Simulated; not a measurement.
The calculation used an electronic-structure code, DFT PBE, scalar-relativistic, plane waves, PAW. All cells share a 420 eV cutoff and Γ-centred k meshes spaced about 0.3 Å⁻¹ or finer (0.25 for metals, 2π included). No spin polarisation.

All energies are static (0 K, no zero-point motion).

Two forms of Hf4N2O were relaxed alike.

A. Space group I4/mmm (No. 139), tetragonal, a = 4.572 Å, c = 8.947 Å. Around Hf on a site of symmetry 4mm lie 4 N at 2.29 Å, 1 O at 2.31 Å and 12 Hf at 3.15–3.25 Å; Hf on a site of symmetry mmm is surrounded by 2 N at 2.24 Å, 2 O at 2.29 Å and 12 Hf at 3.15–3.25 Å; around N lie 6 Hf at 2.24–2.29 Å; O is surrounded by 6 Hf at 2.29–2.31 Å.

B. Space group P-3m1 (No. 164), trigonal, a = 3.179 Å, c = 10.796 Å. Hf on its first site has 3 N at 2.25 Å, 3 O at 2.36 Å and 9 Hf at 3.18–3.21 Å; around Hf on its second site lie 3 N at 2.27 Å and 12 Hf at 3.16–3.21 Å; around N lie 6 Hf at 2.25–2.27 Å; around O lie 6 Hf at 2.36 Å.

Question: Which would you expect to be lower, and how large is the difference?

Answer: B is lower, by 21 meV/atom. A has space group I4/mmm (No. 139), 13.4 Å³/atom and no gap on its mesh; B has space group P-3m1 (No. 164), 13.5 Å³/atom and no gap. Counting N or O atoms around Hf (for each partner element, those within 1.25 times its shortest distance or 1.15 times the sum of covalent radii, where it is the nearest in units of that sum or under 1.3; a slash parts the counts of unlike sites), A has Hf 4/5 and B has Hf 3/6. Both come from trial cells of a structure search.

For metals, differences of a few meV/atom aren't resolved. These runs have no spin–orbit coupling, which can matter for Hf. With atoms moved at random, B came back. A had no clear such test and can be a saddle point.

Wall-clock times, where recorded: PBE cell relaxation (2 runs, 7 atoms), 3.1 to 4.5 min each on one thread; PBE phonon run, 11 min on 3 threads. They ran on Arm Neoverse V1. Launch command of the longest: `dft run input.yaml --threads 3 --pin off --max-ram 7680MiB --backend cpu --events-out ev --progress --plain --runs-dir out`. The times give a sense of scale, and aren't a controlled comparison. The hosts were shared, and the program was a development build.
